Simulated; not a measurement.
# How many bands does the GW gap of SnO2 (2H monolayer) need?

Wanted: a G0W0 gap for SnO2 (2H monolayer) that is converged in bands and cutoff, or an estimate of the limit.

Calculated with an electronic-structure code; G0W0 on PBEsol, plane waves, PAW; PAW set soft_1.

### Step 1. Set-up

The cell holds 3 atoms: 1 Sn and 2 O. Its edges and angles: a = 3.063 Å, b = 3.063 Å, c = 28.100 Å, α = 90.0°, β = 90.0°, γ = 120.0°. Vacuum lies along c.

The structure was relaxed with PBEsol. The runs that relaxed it are not among those shown. The Coulomb interaction is cut off across the vacuum.

### Step 2. 72 empty bands, screening to 27 eV

G0W0 replaces the xc potential by the self-energy, built once from these orbitals. Only a window of levels is corrected, while the sums run over the empty bands that the input names. This step takes PAW set soft_1 files.

File input.yaml:

```yaml
crystal:
  lattice:
    - [3.0633657874, 0.0, 0.0]
    - [-1.5316828937, 2.652952593, 0.0]
    - [0.0, 0.0, 28.1]
  atoms:
    - { symbol: Sn, position: [0.3333333333, 0.6666666667, 0.5] }
    - { symbol: O, position: [0.6666666667, 0.3333333333, 0.5434533073] }
    - { symbol: O, position: [0.6666666667, 0.3333333333, 0.4565466927] }
  periodic: [true, true, false]
kpoints:
  mp_grid: { grid: [6, 6, 1] }
hamiltonian:
  xc: pbesol
  pseudopotentials: { kind: paw, paw: { folder: soft_1 }, xc_functional: pbe }
scf:
  occupations: { method: fixed }
gw:
  n_empty_bands: 72
  ecut_chi: 27.0
  qp_bands: [v2, c2]
  qp_kpoints: band_edges
  screening: { model: contour_deformation }
```

Run with:

```sh
$ dft run input.yaml --threads 8 --pin off --max-ram 17510MiB --backend cpu --events-out ev --progress --plain --runs-dir out
```

Numbers of over 12 decimals in the logs are rounded to 6 here.

What it wrote:

```text
Engine: dft, aarch64-unknown-linux-gnu
Pseudopotentials: kind: paw
Pseudopotential: Sn, paw, valence charge 14, recommended cutoff 420 eV (normal), soft_1/Sn.paw
Pseudopotential: O, paw, valence charge 6, recommended cutoff 420 eV (normal), soft_1/O.paw
Functional definition: PBEsol
  exchange = pbesol_x
  correlation = pbesol_c
Crystal: 3 atoms, lattice volume = 228.368 Å³
Basis set: ecut = 420 eV, 4437 PW (Γ)
Bands: 17, of which v1, the nominal top of the filled ones, is band 13 counted from 1 (12 counted from 0)
Symmetry: 12 space group operations
Space group: P-6m2 (ITA 187), of the structure as read, at distance tolerance 6.1e-5 Å
k-points: 7 of 36 (time reversal used)
Non-local potential: Sn, projectors of the file, l = 0: 2, l = 1: 2, l = 2: 2, l = 3: 1
Non-local potential: O, projectors of the file, l = 0: 2, l = 1: 2, l = 2: 1
PAW form: soft (Blöchl's): semilocal exchange-correlation on the pseudo side does not see the compensation charge
PAW frozen core: Sn, regenerated for the run's functional, and the local potential with it (the file was generated under x = pbe(κ = 0.804, μ = 0.219515), c = pbe(β = 0.066725))
PAW frozen core: O, regenerated for the run's functional, and the local potential with it (the file was generated under x = pbe(κ = 0.804, μ = 0.219515), c = pbe(β = 0.066725))
PAW one-centre angular grid: Sn, 590 points (default); XC on 64 Gauss nodes
PAW one-centre angular grid: O, 110 points (default); XC on 64 Gauss nodes
Initial density: superposition of atomic densities (neutral atoms: chi_scale 0, normalization atom)
Initial wavefunctions: pseudopotential atomic-orbital guess
Functional: x = pbesol(κ = 0.804, μ = 0.123457), c = pbesol(β = 0.046)
SCF iter   1: F=—  HF=-7072.194421 eV  |F-HF|=—  |Δ(HF+E_count)|=         —  Δρ=5.88e-2  dr2=9.62e0  ethr=3.10e-3  ⟨swp⟩=7.1  Hψ=693  notcnv=0  defer=14
preconditioner: auto → none  [insulator: Δε(μ)=2.406 eV  Ē_g=18.782 eV  n_scr=16 (ndim 8)  ℏωp=12.5 eV  f_vac=0.795  ε∞_Penn≈1.4]
SCF iter   2: F=—  HF=-7070.778125 eV  |F-HF|=—  |Δ(HF+E_count)|=    1.42e0  Δρ=4.94e-2  dr2=4.40e0  ethr=3.10e-3  ⟨swp⟩=5.6  Hψ=485  notcnv=0  defer=14
SCF iter   3: F=—  HF=-7069.627802 eV  |F-HF|=—  |Δ(HF+E_count)|=    1.15e0  Δρ=1.00e-2  dr2=1.06e-1  ethr=3.10e-3  ⟨swp⟩=4.9  Hψ=388  notcnv=0  defer=14
SCF iter   4: F=—  HF=-7069.611447 eV  |F-HF|=—  |Δ(HF+E_count)|=   1.64e-2  Δρ=1.58e-3  dr2=8.36e-3  ethr=4.07e-4  ⟨swp⟩=3.7  Hψ=321  notcnv=0  defer=14
SCF iter   5: F=—  HF=-7069.608226 eV  |F-HF|=—  |Δ(HF+E_count)|=   3.22e-3  Δρ=5.41e-4  dr2=4.56e-4  ethr=3.22e-5  ⟨swp⟩=3.6  Hψ=279  notcnv=0  defer=14
SCF iter   6: F=—  HF=-7069.608127 eV  |F-HF|=—  |Δ(HF+E_count)|=   9.82e-5  Δρ=2.28e-4  dr2=6.42e-5  ethr=1.75e-6  ⟨swp⟩=3.4  Hψ=297  notcnv=0  defer=14
SCF iter   7: F=—  HF=-7069.608112 eV  |F-HF|=—  |Δ(HF+E_count)|=   1.54e-5  Δρ=5.73e-5  dr2=3.86e-6  ethr=2.47e-7  ⟨swp⟩=2.9  Hψ=222  notcnv=0  defer=14
SCF iter   8: F=-7069.608111 eV  HF=-7069.608111 eV  |F-HF|=3.19e-8  |Δ(HF+E_count)|=   1.02e-6  Δρ=5.33e-6  dr2=4.83e-8  ethr=3.85e-10  ⟨swp⟩=14.4  Hψ=969  notcnv=0
SCF 1 converged in 8 iterations: F = -7069.608111 eV  dr2 = 4.83e-8
  greatest PAW one-centre occupation: 0.995 electrons in one spin orbital (limit 2), on the Sn atom at site 0 (counted from 0), in its partial waves of l = 2
NSCF: frozen V_eff on 7 k-points
G₀W₀ screening: q 1/7
[... further progress lines ...]
SCF converged after 8 iterations
Free energy (F): -7069.608111 eV
Harris-Foulkes:  -7069.608111 eV  (|F-HF|=3.19e-8)
Internal energy: -7069.608111 eV  (E = F + TS)
E sigma→0 (E₀):  -7069.608111 eV
Fermi energy:    -8.508191 eV
--- Per-component energies (eV) ---
  E_band       = -527.274546
  E_kinetic    = 504.398920
  E_local      = -46096.269623  (includes V_loc(G=0)·N_el)
  E_nonlocal   = 252.162476
  E_hartree    = 22742.969401
  E_xc         = -265.098288
  E_vxc        = -260.753234  (∫ρ·V_xc dr)
  E_paw        = -4611.735103  (= ΣΔE_a)
  E_vpaw       = -412.775900  (= ΣTr[D̂ρ^β])
  E_aug_tail   = 0.001715  (compensation charges beyond the density's cutoff)
  E_ewald      = 20403.606976
  E_core_change = 0.355415  (= ΣΔE_core)
  E_smearing   = -0.000000  (= −TS)
  E_closure    = -0.000000  (closes the sum)
  Σ components = -7069.608111   (vs F -7069.608111, Δ=0.00e0)
--- Band table (eV; the first three rows and the last of 7) ---
  k-point 0: bands = [... 9 lower, -9.8864, -9.3304, -9.3304, -9.2339, -7.8169, -2.6895, -0.2674, -0.0614]
  k-point 1: bands = [... 9 lower, -10.2732, -10.2512, -9.3741, -9.0723, -6.5784, -1.4866, -0.0446, 0.3789]
  k-point 2: bands = [... 9 lower, -11.6993, -10.9348, -9.4593, -8.7461, -5.2436, -2.7524, 0.4129, 1.8748]
  k-point 6: bands = [... 9 lower, -11.9013, -11.6013, -10.5020, -8.5082, -3.6550, -3.5769, 1.4843, 2.0889]
--- G₀W₀: contour deformation, 7 samples at zero and on the imaginary axis and 3 off it, 36 q-points, 72 empty bands' worth ---
  eigenvalues of the whole cell's RPA ε∞ on this k-mesh (on a slab, of 1 + 4πα/V) = 1.1171, 1.9323, 1.9323; static W/v taken at q = 0 is 0.674073
  gw.qp_kpoints: band_edges: 7 of 7 stored k-points solved, in 1 pass; an edge of the gap read off the rows below is read off those points alone
  `?` marks the rows in doubt; gw_qp.tsv's column doubts and the gw_qp event give each row's grounds
    ik  band        ε_KS         Σx   Σc(E_QP)       V_xc       Z   E_QP_lin       E_QP  E_QP is
     0    12     -9.3304   -25.6825     4.0901   -20.9150  0.7248   -10.0281   -10.0078  root
     0    13     -9.2339   -25.1373     4.7417   -19.4594  0.7043   -10.2177   -10.1700  root
     0    14     -7.8169   -14.2269    -1.6540   -17.1131  0.7629    -6.5267    -6.5846  root
     0    15     -2.6895    -8.3694    -3.5317   -13.2282  0.8060    -1.2675    -1.3625  root
     1    12     -9.3741   -25.7362     4.1134   -20.9359  0.7238   -10.0816   -10.0610  root
     1    13     -9.0723   -25.3724     4.7161   -19.7212  0.7066   -10.0534   -10.0074  root
     1    14     -6.5784   -15.1543    -2.0339   -18.5953  0.7608    -5.0633    -5.1713  root ?
     1    15     -1.4866    -8.9258    -3.6631   -13.9885  0.7907     0.0318    -0.0870  root ?
     2    12     -9.4593   -25.8341     4.1532   -20.9781  0.7221   -10.1836   -10.1621  root
     2    13     -8.7461   -25.9608     4.6724   -20.3668  0.7111    -9.7104    -9.6678  root
     2    14     -5.2436   -14.3501    -2.8812   -18.8147  0.7608    -3.4738    -3.6603  root ?
     2    15     -2.7524   -10.8409    -3.2266   -16.4182  0.7691    -0.8311    -0.4017  root ?
     3    12     -9.5008   -25.8775     4.1688   -20.9988  0.7222   -10.2330   -10.2107  root
     3    13     -8.5766   -26.2780     4.6470   -20.7184  0.7133    -9.5298    -9.4892  root
     3    14     -4.5713   -12.6168    -3.3645   -17.6711  0.7779    -2.6458    -2.8815  root ?
     3    15     -4.0220   -12.8840    -3.3630   -17.8374  0.7613    -2.2397    -2.4317  root ?
     4    12     -9.6134   -25.5870     4.1879   -20.6825  0.7205   -10.3545   -10.3300  root
     4    13     -8.8229   -25.8369     4.6753   -20.2390  0.7104    -9.7889    -9.7456  root
     4    14     -5.3721   -15.1746    -2.6959   -19.4353  0.7542    -3.6263    -3.8073  root ?
     4    15     -1.7231   -10.9249    -3.4357   -16.8970  0.7578     0.3121     0.8133  root ?
     5    12     -9.9352   -25.3638     4.2453   -20.3737  0.7145   -10.7048   -10.6800  root
     5    13     -8.5820   -26.2827     4.6551   -20.7140  0.7132    -9.5364    -9.4956  root
     5    14     -4.3429   -14.3835    -3.2457   -19.3111  0.7588    -2.4149    -2.6610  root ?
     5    15     -3.2950   -12.4026    -3.6869   -17.7766  0.7648    -1.3539    -1.6078  root ?
     6    12    -10.5020   -24.8897     4.3628   -19.7317  0.7281   -11.3487   -11.2972  root
     6    13     -8.5082   -26.4270     4.6549   -20.8618  0.7139    -9.4584    -9.4185  root
     6    14     -3.6550   -12.0262    -3.4900   -17.0836  0.7629    -1.9097    -2.0876  root ?
     6    15     -3.5769   -15.3185    -2.9965   -20.8137  0.7549    -1.3273    -1.0783  root ?
```

Run time: 5.6 s. Hardware: 8 threads of Arm Neoverse V2, shared host; peak memory 0.88 GiB.

Numbers from this step:

```yaml
bands_summed: 85
plane_waves_in_the_screening_matrix: 89
q_points_in_the_mesh: 36
g0w0_gap_on_the_mesh: 2.834 eV
k_of_the_valence_top: 0.3333, 0.3333, 0
k_of_the_conduction_bottom: 0, 0, 0
starting_gap_on_the_mesh: 0.6913 eV
z_at_the_valence_top: 0.7139
z_at_the_conduction_bottom: 0.7629
least_direct_g0w0_gap_on_the_computed_points: 3.423 eV
```

The gap on the mesh goes from 0.69 eV to 2.83 eV, a correction of +2.14 eV. Between the two edge states, bare exchange in place of the xc potential would open the gap by 8.45 eV, and correlation takes back 6.31 eV.

### Step 3. 205 empty bands, screening to 54 eV

Another rung: the empty bands reach about as high as the screening cutoff, so the two stay in balance.

input.yaml, as its differences from that of step 2:

```diff
@@ -18,4 +18,4 @@
 gw:
-  n_empty_bands: 72
-  ecut_chi: 27.0
+  n_empty_bands: 205
+  ecut_chi: 54.0
   qp_bands: [v2, c2]
```

What it wrote:

```text
[...]
Crystal: 3 atoms, lattice volume = 228.368 Å³
Basis set: ecut = 420 eV, 4437 PW (Γ)
Bands: 17, of which v1, the nominal top of the filled ones, is band 13 counted from 1 (12 counted from 0)
Symmetry: 12 space group operations
[...]
k-points: 7 of 36 (time reversal used)
[...]
SCF iter   1: F=—  HF=-7072.194421 eV  |F-HF|=—  |Δ(HF+E_count)|=         —  Δρ=5.88e-2  dr2=9.62e0  ethr=3.10e-3  ⟨swp⟩=7.1  Hψ=693  notcnv=0  defer=14
[...]
SCF iter   8: F=-7069.608111 eV  HF=-7069.608111 eV  |F-HF|=3.19e-8  |Δ(HF+E_count)|=   1.02e-6  Δρ=5.33e-6  dr2=4.83e-8  ethr=3.85e-10  ⟨swp⟩=14.4  Hψ=969  notcnv=0
SCF 1 converged in 8 iterations: F = -7069.608111 eV  dr2 = 4.83e-8
[...]
NSCF: frozen V_eff on 7 k-points
G₀W₀ screening: q 1/7
[... further progress lines ...]
SCF converged after 8 iterations
Free energy (F): -7069.608111 eV
[...]
Internal energy: -7069.608111 eV  (E = F + TS)
E sigma→0 (E₀):  -7069.608111 eV
Fermi energy:    -8.508191 eV
[...]
--- Band table (eV; the first three rows and the last of 7) ---
  k-point 0: bands = [... 9 lower, -9.8864, -9.3304, -9.3304, -9.2339, -7.8169, -2.6895, -0.2674, -0.0614]
  k-point 1: bands = [... 9 lower, -10.2732, -10.2512, -9.3741, -9.0723, -6.5784, -1.4866, -0.0446, 0.3789]
  k-point 2: bands = [... 9 lower, -11.6993, -10.9348, -9.4593, -8.7461, -5.2436, -2.7524, 0.4129, 1.8748]
  k-point 6: bands = [... 9 lower, -11.9013, -11.6013, -10.5020, -8.5082, -3.6550, -3.5769, 1.4843, 2.0889]
[...]
0    12     -9.3304   -25.6825     4.2731   -20.9150  0.7092    -9.8347    -9.8248  root
     0    13     -9.2339   -25.1373     4.9476   -19.4594  0.6922    -9.9902    -9.9641  root
     0    14     -7.8169   -14.2269    -1.7318   -17.1131  0.7515    -6.6175    -6.6624  root
     0    15     -2.6895    -8.3694    -3.7264   -13.2282  0.8035    -1.5076    -1.5571  root
     1    12     -9.3741   -25.7362     4.2880   -20.9359  0.7087    -9.8968    -9.8864  root
     1    13     -9.0723   -25.3724     4.9272   -19.7212  0.6939    -9.8209    -9.7963  root
     1    14     -6.5784   -15.1543    -2.1157   -18.5953  0.7486    -5.1673    -5.2531  root
     1    15     -1.4866    -8.9258    -3.8265   -13.9885  0.7897    -0.1712    -0.2504  root
[...]
2    14     -5.2436   -14.3501    -3.0058   -18.8147  0.7499    -3.6493    -3.7849  root ?
     2    15     -2.7524   -10.8409    -4.1232   -16.4182  0.7601    -1.1589    -1.2983  root ?
[...]
3    14     -4.5713   -12.6168    -3.5724   -17.6711  0.7721    -2.9484    -3.0895  root ?
     3    15     -4.0220   -12.8840    -3.4933   -17.8374  0.7506    -2.4232    -2.5620  root ?
[...]
4    14     -5.3721   -15.1746    -2.7917   -19.4353  0.7419    -3.7629    -3.9032  root ?
     4    15     -1.7231   -10.9249    -4.4774   -16.8970  0.7512    -0.0472    -0.2284  root ?
     5    12     -9.9352   -25.3638     4.3779   -20.3737  0.7019   -10.5686   -10.5474  root
     5    13     -8.5820   -26.2827     4.8874   -20.7140  0.6991    -9.2850    -9.2633  root
     5    14     -4.3429   -14.3835    -3.3764   -19.3111  0.7473    -2.6151    -2.7917  root ?
     5    15     -3.2950   -12.4026    -3.8662   -17.7766  0.7556    -1.6224    -1.7871  root ?
     6    12    -10.5020   -24.8897     4.4583   -19.7317  0.7134   -11.2367   -11.2018  root
     6    13     -8.5082   -26.4270     4.8896   -20.8618  0.6996    -9.2041    -9.1838  root
     6    14     -3.6550   -12.0262    -3.6279   -17.0836  0.7532    -2.0969    -2.2255  root ?
     6    15     -3.5769   -15.3185    -3.7830   -20.8137  0.7432    -1.6002    -1.8647  root ?
```

It took 20 s on 8 threads; peak memory 2.2 GiB; 2.5 min of CPU time.

Numbers from this step:

| Item | Value |
| --- | --- |
| bands summed | 218 |
| plane waves in the screening matrix | 195 |
| q-points in the mesh | 36 |
| G0W0 gap on the mesh | 2.521 eV |
| k of the valence top | 0.3333, 0.3333, 0 |
| k of the conduction bottom | 0, 0, 0 |
| starting gap on the mesh | 0.6913 eV |
| Z at the valence top | 0.6996 |
| Z at the conduction bottom | 0.7515 |
| least direct G0W0 gap on the computed points | 3.162 eV |

Against the run with 6×6×1 mesh, 72 empty bands, screening to 27 eV, PAW set soft_1 files, the gap moves by −0.31 eV.

### Step 4. 442 empty bands, screening to 90 eV

input.yaml, as its differences from that of step 3:

```diff
@@ -17,5 +17,6 @@
   occupations: { method: fixed }
+  convergence: { dr2_threshold: 1.0e-10 }
 gw:
-  n_empty_bands: 205
-  ecut_chi: 54.0
+  n_empty_bands: 442
+  ecut_chi: 90.0
   qp_bands: [v2, c2]
```

What it wrote:

```text
[...]
Crystal: 3 atoms, lattice volume = 228.368 Å³
Basis set: ecut = 420 eV, 4437 PW (Γ)
Bands: 17, of which v1, the nominal top of the filled ones, is band 13 counted from 1 (12 counted from 0)
Symmetry: 12 space group operations
[...]
k-points: 7 of 36 (time reversal used)
[...]
5    15     -3.2954   -12.4026    -4.0337   -17.7767  0.7528    -1.8448    -1.9551  root ?
     6    12    -10.5024   -24.8897     4.3360   -19.7317  0.7060   -11.3693   -11.3244  root *
     6    13     -8.5085   -26.4270     4.8016   -20.8618  0.6936    -9.2970    -9.2721  root *
     6    14     -3.6554   -12.0263    -3.7674   -17.0836  0.7511    -2.2738    -2.3654  root *
     6    15     -3.5773   -15.3186    -3.9555   -20.8137  0.7392    -1.8690    -2.0377  root * ?
[key lines of the parts left out:]
SCF converged after 10 iterations
Free energy (F): -7069.608111 eV
Fermi energy:    -8.508514 eV
```

The job ended after 1.8 min (8 threads; peak memory 5.5 GiB; 13 min of CPU time).

Numbers from this step:

```
bands summed                                 : 455
plane waves in the screening matrix          : 457
G0W0 gap on the mesh                         : 2.496 eV
k of the valence top                         : 0.3333, 0.3333, 0
k of the conduction bottom                   : 0, 0, 0
starting gap on the mesh                     : 0.6913 eV
least direct G0W0 gap on the computed points : 3.240 eV
```

Against the run with 6×6×1 mesh, 205 empty bands, screening to 54 eV, PAW set soft_1 files, the gap moves by −0.03 eV.

### Step 5. 813 empty bands, screening to 135 eV

input.yaml, as its differences from that of step 4:

```diff
@@ -17,6 +17,5 @@
   occupations: { method: fixed }
-  convergence: { dr2_threshold: 1.0e-10 }
 gw:
-  n_empty_bands: 442
-  ecut_chi: 90.0
+  n_empty_bands: 813
+  ecut_chi: 135.0
   qp_bands: [v2, c2]
```

What it wrote:

```text
[...]
Crystal: 3 atoms, lattice volume = 228.368 Å³
Basis set: ecut = 420 eV, 4437 PW (Γ)
Bands: 17, of which v1, the nominal top of the filled ones, is band 13 counted from 1 (12 counted from 0)
Symmetry: 12 space group operations
[...]
k-points: 7 of 36 (time reversal used)
[...]
5    15     -3.2950   -12.4026    -4.1643   -17.7766  0.7519    -2.0059    -2.0852  root
     6    12    -10.5020   -24.8897     4.2136   -19.7317  0.7010   -11.5050   -11.4465  root
     6    13     -8.5082   -26.4270     4.6365   -20.8618  0.6908    -9.4758    -9.4369  root
     6    14     -3.6550   -12.0262    -3.8886   -17.0836  0.7505    -2.4173    -2.4862  root
     6    15     -3.5769   -15.3185    -4.1142   -20.8137  0.7375    -2.0804    -2.1960  root ?
[key lines of the parts left out:]
SCF converged after 8 iterations
Free energy (F): -7069.608111 eV
Fermi energy:    -8.508191 eV
```

Elapsed: 7.5 min, on 8 threads; peak memory 13 GiB; 57 min of CPU time.

This step gave:

- bands summed: 826
- plane waves in the screening matrix: 779
- G0W0 gap on the mesh: 2.564 eV
- k of the valence top: 0.3333, 0.3333, 0
- k of the conduction bottom: 0, 0, 0
- starting gap on the mesh: 0.6913 eV
- least direct G0W0 gap on the computed points: 3.292 eV

Against the run with 6×6×1 mesh, 442 empty bands, screening to 90 eV, PAW set soft_1 files, the gap moves by +0.07 eV.

(Part 1 of 2 ends here.)

[Paths, hosts, dates, memory and timing lines, banners, echoed tables and standing remarks are left out of the program output.]

[Logs are printed without paths, hosts, clocks, repeated set-up lines and the standing remarks that a program may print on its own settings, such as how far it seeks lower states.]

[Runs of the session that timed out or met a known fault of the program may be left out.]

[Cells called generated may have been cut or substituted from an entry of the Crystallography Open Database or the Materials Project.]

[Hosts, paths, dates, database ids (printed as entryN), source tags and the programs' standing remarks are cut or masked in the printed files.]
